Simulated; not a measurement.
Computed with DFT PBE, scalar-relativistic, plane waves, PAW. All cells share a 420 eV cutoff and Γ-centred k meshes spaced at most about 0.3 Å⁻¹ (about 0.25 or finer for metals, 2π included). No spin polarisation in the final relaxations.

These are static total energies at zero pressure. All come from trial cells, and lower structures may exist.

Question: Which of these relaxed structures of TeWS₄ is the lowest in energy?
A.

Space group P4/mmm (No. 123). a = 3.057 Å, b = 3.057 Å, c = 14.038 Å, α = 90.00°, β = 90.00°, γ = 90.00°
| atom | site | symmetry | x | y | z |
| --- | --- | --- | --- | --- | --- |
| Te | 1d | 4/mmm | 0.5000 | 0.5000 | 0.5000 |
| W | 1a | 4/mmm | 0.0000 | 0.0000 | 0.0000 |
| S | 2g | 4mm | 0.0000 | 0.0000 | 0.6297 |
| S | 2h | 4mm | 0.5000 | 0.5000 | 0.1021 |

B.

Space group Cmmm (No. 65). a = 8.413 Å, b = 8.483 Å, c = 3.852 Å, α = 90.00°, β = 90.00°, γ = 90.00°
```csv
atom,site,symmetry,x,y,z
Te,2c,mmm,0.5000,0.0000,0.5000
W,2a,mmm,0.0000,0.0000,0.0000
S,4j,m2m,0.5000,0.3256,0.5000
S,4g,2mm,0.2822,0.0000,0.0000
```

C.

Space group P4/mmm (No. 123). a = 5.831 Å, b = 5.831 Å, c = 5.479 Å, α = 90.00°, β = 90.00°, γ = 90.00°
| atom | site | symmetry | x | y | z |
| --- | --- | --- | --- | --- | --- |
| Te | 1c | 4/mmm | 0.5000 | 0.5000 | 0.0000 |
| W | 1d | 4/mmm | 0.5000 | 0.5000 | 0.5000 |
| S | 4k | m.2m | 0.7817 | 0.7817 | 0.5000 |

D.

Space group P-6m2 (No. 187). a = 7.722 Å, b = 7.722 Å, c = 2.898 Å, α = 90.00°, β = 90.00°, γ = 120.00°
| atom | site | symmetry | x | y | z |
| --- | --- | --- | --- | --- | --- |
| Te | 1e | -6m2 | 0.6667 | 0.3333 | 0.0000 |
| W | 1a | -6m2 | 0.0000 | 0.0000 | 0.0000 |
| S | 1c | -6m2 | 0.3333 | 0.6667 | 0.0000 |
| S | 3k | mm2 | 0.7192 | 0.8596 | 0.5000 |

Answer: B. It has space group Cmmm (No. 65); the next, D, with space group P-6m2 (No. 187), lies 226 meV/atom higher. Counting S or Te atoms around W (for each partner element, those within 1.25 times its shortest distance or 1.15 times the sum of covalent radii, where it is the nearest in units of that sum or under 1.3), the lowest and the next both have W 6. The next holds Te–Te chains (shortest 2.90 Å); in the lowest the shortest Te–Te distance is 3.85 Å.

No dispersion correction is applied, so the spacing and binding between layers, chains or molecules are poorly described (P-6m2, P4/mmm at 21.9 Å³/atom), and this can change margins and order among such cells. Spin–orbit coupling, which can matter for Te and W, is left out. A magnetic state wasn't ruled out in cells without spin, among them P-6m2, P4/mmm at 21.9 Å³/atom, P4/mmm at 31.1 Å³/atom. Cells relaxed within their symmetry can be saddle points. Some types were kept out of the candidates beforehand, so the set may lack a known form.

Time and hardware: 4 of the runs behind this (PBE cell relaxation; inputs of 6 atoms) needed 93 s to 2.5 min of wall time each, on one thread of Intel Xeon at 2.7 GHz. Launch command: `dft run input.yaml --threads 1 --pin off --max-ram 2560MiB --backend cpu --events-out ev --progress --plain --runs-dir out`. The hosts were shared, and the program was a development build.
